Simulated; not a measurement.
## Notes on OsO$_{2}$

```
Os O
1.0
     4.50046    0.00000    0.00000
     0.00000    4.50046    0.00000
     0.00000    0.00000    3.11252
Os O
2 4
Direct
  0.00000 0.00000 0.00000
  0.50000 0.50000 0.50000
  0.30580 0.30580 0.00000
  0.19420 0.80580 0.50000
  0.69420 0.69420 0.00000
  0.80580 0.19420 0.50000
```

The numbers come from plane-wave PAW DFT: PBE, non-collinear spin, 420 eV, 5×5×8 Γ-centred k points, fermi-dirac occupations (width 0.1 eV). Nothing was relaxed.

The state carries no moments; the state need not be the lowest.

- Formation energy: -0.87 eV an atom against the elements' usual phases (free molecules for gases, crystals otherwise, with no correction for O₂ or N₂), so it is bound against them; other compounds may still compete. Relaxing would lower it.
- Stress: The pressure is 12.3 GPa (compression positive), so with the atoms held at these fractions the cell would first expand. The principal stresses 8.8, 8.8, 19.1 GPa differ, so its shape would change too.
- Charges: Bader charges in e: Os +1.93, O -0.97. In the mean Os gives up most and O takes most.
- Electronic structure: It is a metal, with about 3.7 states/eV a cell as the mean within 0.25 eV of the Fermi level, mostly Os d (74 %) and O p (24 %).
- Forces: Nearly at rest: the largest force is 0.016 eV/Å.

Origin: a known structure type with other elements, at an estimated volume, so it need not be a known compound. Caveats: correlation that this level lacks may open a gap in such a compound.

Run time: the run behind this (6 atoms in its input) took 1.7 min of wall time on 2 threads (processor not recorded). The program was a development build.
